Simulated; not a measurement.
Structure optimisation: lithium, omega (AlB2-type)

Computed with an electronic-structure code, DFT, PBE, plane waves (420 eV) with PAW, scalar-relativistic.

k-point mesh 7×7×10, Fermi-Dirac smearing 0.1 eV, no spin polarisation. Cell and atoms relax.

Starting structure:

```yaml
crystal:
  lattice:
    - [4.9612054717, 0.0, 0.0]
    - [-2.4806027358, 4.2965299719, 0.0]
    - [0.0, 0.0, 3.0412189541]
  atoms:
    - { symbol: Li, position: [0.0, 0.0, 0.0] }
    - { symbol: Li, position: [0.3333333333, 0.6666666667, 0.5] }
    - { symbol: Li, position: [0.6666666667, 0.3333333333, 0.5] }
hamiltonian:
  xc: pbe
  pseudopotentials:
    kind: paw
    paw:
      Li: "pseudopotentials/Li.paw"
basis:
  ecutwfc: 420
  fft_grid_basis: typed
kpoints:
  mp_grid: { grid: [7, 7, 10], shift: [0, 0, 0] }
magnetization:
  spin_polarized: false
scf:
  occupations: { method: fermi_dirac, width: 0.1 }
relax:
  max_steps: 60
  f_tol: 0.01
  cell: {}
```

Q: The pressure at the start is -0.7 GPa. By how much does the volume change?

A: From 21.61 to 20.25 Å³ per atom, -6.3 %. The final cell has a = 4.930 Å, c = 2.886 Å (c/a = 0.585).

Q: How much energy does the relaxation gain?

A: 5.7 meV per atom.

Timing: the PBE relaxation behind this (3 atoms in its input) took 13 s of wall time on one thread of Intel Xeon Platinum 8259CL (Skylake/Cascade Lake). Command: `dft run input.yaml --threads 1 --pin off --max-ram 3584MiB --backend cpu --events-out ev --progress --plain --runs-dir out`. The host was shared, so the time is rough. The program was a development build.
